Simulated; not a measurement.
All numbers below come from an electronic-structure code, DFT PBE, scalar-relativistic, plane waves, PAW. Each cell gets a short relaxation within its symmetry: 420 eV, a coarse mesh through Γ, smearing of 0.2 eV, at most 16 steps to 0.08 eV/Å and 0.8 GPa. No spin polarisation. Energies are free energies per atom, good to about 0.1 eV/atom between metallic cells, end volumes are rough, and groups of ends are read at 0.1 Å.

Two trial cells of Ca₃Sn₃N₂, not yet relaxed:

A.

Space group P4/mmm (No. 123). a = 3.500 Å, b = 3.500 Å, c = 13.800 Å, α = 90.00°, β = 90.00°, γ = 90.00°
| atom | site | symmetry | x | y | z |
| --- | --- | --- | --- | --- | --- |
| Ca | 1a | 4/mmm | 0.0000 | 0.0000 | 0.0000 |
| Ca | 2h | 4mm | 0.5000 | 0.5000 | 0.8350 |
| Sn | 2g | 4mm | 0.0000 | 0.0000 | 0.6500 |
| Sn | 1d | 4/mmm | 0.5000 | 0.5000 | 0.5000 |
| N | 2g | 4mm | 0.0000 | 0.0000 | 0.8250 |

B.

Space group Pmmm (No. 47). a = 4.445 Å, b = 4.452 Å, c = 8.882 Å, α = 90.00°, β = 90.00°, γ = 90.00°
```
atom  site  symmetry       x       y       z
  Ca    2t       mm2  0.5000  0.5000  0.2510
  Ca    1g       mmm  0.0000  0.5000  0.5000
  Sn    1e       mmm  0.0000  0.5000  0.0000
  Sn    1d       mmm  0.5000  0.0000  0.5000
  Sn    1b       mmm  0.5000  0.0000  0.0000
   N    2q       mm2  0.0000  0.0000  0.2480
```

Question: Does the order of the two change on relaxation?

Answer: As given, A is lower by 0.69 eV/atom. Relaxed, A is lower by 0.39 eV/atom, so the order holds. A goes from P4/mmm at 21.1 Å³/atom to P4/mmm at 22.3 Å³/atom and gains 0.10 eV/atom. B goes from Pmmm at 22.0 Å³/atom to Pmmm at 22.7 Å³/atom and gains 0.40 eV/atom. The closest pair in A goes from Ca–N and Sn–N at 2.41 Å to Sn–N at 2.16 Å. The closest pair in B goes from Sn–N at 3.13 Å to Sn–N at 2.53 Å. At the end: counting Ca or Sn atoms around N (for each partner element, those within 1.25 times its shortest distance or 1.15 times the sum of covalent radii, where it is the nearest in units of that sum or under 1.3; a plus sign parts groups by distance over the sum of covalent radii), A has N 6 and B has N 2+6.

Of two of the runs behind this (PBE cell relaxation; inputs of 8 atoms), the shorter needed 21 s of wall time and the longer 90 s, on one thread of Intel Xeon 6975P-C (Granite Rapids). Launch command: `dft run input.yaml --threads 1 --pin off --max-ram 2560MiB --backend cpu --events-out ev --progress --plain --runs-dir out`. The hosts were shared, so the times are rough. The program was a development build.
